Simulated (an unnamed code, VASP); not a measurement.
One calculation of Fe, two programs

```
Fe
1.0
     2.29480    0.00000    0.00000
     0.00000    2.29480    0.00000
     0.00000    0.00000    2.29480
Fe
1
Direct
  0.00000 0.00000 0.00000
```

Alike in both runs: task single point; functional PBEsol; k mesh 16 × 16 × 16; occupations fermi-dirac, width 0.1 eV; no spin polarisation.

|  | VASP | unnamed code |
| --- | --- | --- |
| version | VASP 6.6.1 | unnamed code |
| potentials or method | VASP PAW PBE potentials, release 64 (Fe) | plane waves (420 eV) with PAW, scalar-relativistic |
| plane-wave cutoff (eV) | 520 | 420 |
| valence electrons in the cell | 8 | 16 |

VASP gave:

| Item | Value |
| --- | --- |
| pressure (GPa) | -15.5 |

Task: What did the unnamed code give for the same quantities?

Result: Pressure (GPa): -15.0.

With one functional, cell and mesh, what is left measures potentials, basis and numerics. The two sets of potentials don't hold the same shells in valence. The unnamed code warned: «pseudo_functional_mismatch».

Caveats: so large a pressure means that the cell lies far from this level's equilibrium, or that cutoff or potentials fall short (VASP); the potentials were made for another functional, which shifts forces and pressure (VASP); the run has no spin polarisation. Spin polarisation is off, so any magnetic state and its effect on volume and gap are missing.

Cost of the runs:

|  | VASP | unnamed code |
| --- | --- | --- |
| wall time | not given | 1.4 s |
| run on | 1 core | 2 threads |
| processor | Intel Xeon 6975P-C | Intel Xeon Platinum 8175M (Skylake/Cascade Lake) |
| launch command | `mpirun -np 1 vasp_std > vasp.out` | not recorded |

Each run was timed once on a shared host, so it is rough. A time includes anything else that the run computed. The unnamed code was a development build.
